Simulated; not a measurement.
Theory: DFT PBE, scalar-relativistic, plane waves, PAW. All cells share a 420 eV cutoff and Γ-centred k meshes spaced at most about 0.3 Å⁻¹ (about 0.25 or finer for metals, 2π included). No spin polarisation.

Temperature and zero-point effects are left out.

Two forms of Nb2PtSe5 were relaxed alike.

A.

```cif
data_structure
_symmetry_space_group_name_H-M 'C2/m'
_symmetry_Int_Tables_number 12
_cell_length_a 13.0939
_cell_length_b 3.4371
_cell_length_c 16.0580
_cell_angle_alpha 90.000
_cell_angle_beta 104.163
_cell_angle_gamma 90.000
_cell_volume 700.72
loop_
_atom_site_label
_atom_site_type_symbol
_atom_site_symmetry_multiplicity
_atom_site_Wyckoff_symbol
_atom_site_fract_x
_atom_site_fract_y
_atom_site_fract_z
_atom_site_occupancy
Nb1 Nb 4 i 0.85890 0.00000 0.62715 1
Nb2 Nb 4 i 0.06921 0.50000 0.17812 1
Pt1 Pt 2 c 0.00000 0.00000 0.50000 1
Pt2 Pt 2 a 0.00000 0.00000 0.00000 1
Se1 Se 4 i 0.85433 0.50000 0.49232 1
Se2 Se 4 i 0.25793 0.00000 0.70035 1
Se3 Se 4 i 0.99100 0.50000 0.31189 1
Se4 Se 4 i 0.08177 0.00000 0.87722 1
Se5 Se 4 i 0.32856 0.50000 0.89363 1
```

B.

```cif
data_structure
_symmetry_space_group_name_H-M 'P3m1'
_symmetry_Int_Tables_number 156
_cell_length_a 3.5268
_cell_length_b 3.5268
_cell_length_c 16.9919
_cell_angle_alpha 90.000
_cell_angle_beta 90.000
_cell_angle_gamma 120.000
_cell_volume 183.03
loop_
_atom_site_label
_atom_site_type_symbol
_atom_site_symmetry_multiplicity
_atom_site_Wyckoff_symbol
_atom_site_fract_x
_atom_site_fract_y
_atom_site_fract_z
_atom_site_occupancy
Nb1 Nb 1 b 0.33333 0.66667 0.10134 1
Nb2 Nb 1 b 0.33333 0.66667 0.49074 1
Pt1 Pt 1 a 0.00000 0.00000 0.73816 1
Se1 Se 1 a 0.00000 0.00000 0.00346 1
Se2 Se 1 a 0.00000 0.00000 0.19840 1
Se3 Se 1 b 0.33333 0.66667 0.81115 1
Se4 Se 1 c 0.66667 0.33333 0.59059 1
Se5 Se 1 c 0.66667 0.33333 0.39517 1
```

Problem. Which form is favoured at zero pressure, and by what margin per atom?

Solution. A is lower, by 145 meV/atom. A has space group C2/m (No. 12), 21.9 Å³/atom and no gap on its mesh; B has space group P3m1 (No. 156), 22.9 Å³/atom and no gap. Counting Se atoms around Nb and Pt (those within 1.25 times the shortest such distance or 1.15 times the sum of covalent radii, 1.27 where that leaves under three; a slash parts the counts of unlike sites), A has Nb 6/7, Pt 4 and B has Nb 6, Pt 3. In A, around Nb on its first site lie 6 Se at 2.61–2.75 Å, 1 Se at 2.98 Å and 1 Pt at 3.07 Å; around Pt on its first site lie 4 Se at 2.55 Å and 2 Nb at 3.07 Å; around Se on its first site lie 2 Pt at 2.55 Å, 2 Nb at 2.75 Å and 1 Nb at 2.98 Å; 6 more sites not described. In B, Nb on its first site is surrounded by 6 Se at 2.62–2.63 Å; Pt is surrounded by 3 Se at 2.38 Å; around Se on its first site lie 3 Nb at 2.63 Å; 5 more sites not described. Both come from invented guesses.

No dispersion correction is applied, so the spacing and binding between layers, chains or molecules are poorly described (P3m1), and this can change margins and order among such cells. These runs have no spin–orbit coupling, which can matter for Pt. Cells relaxed within their symmetry can be saddle points.
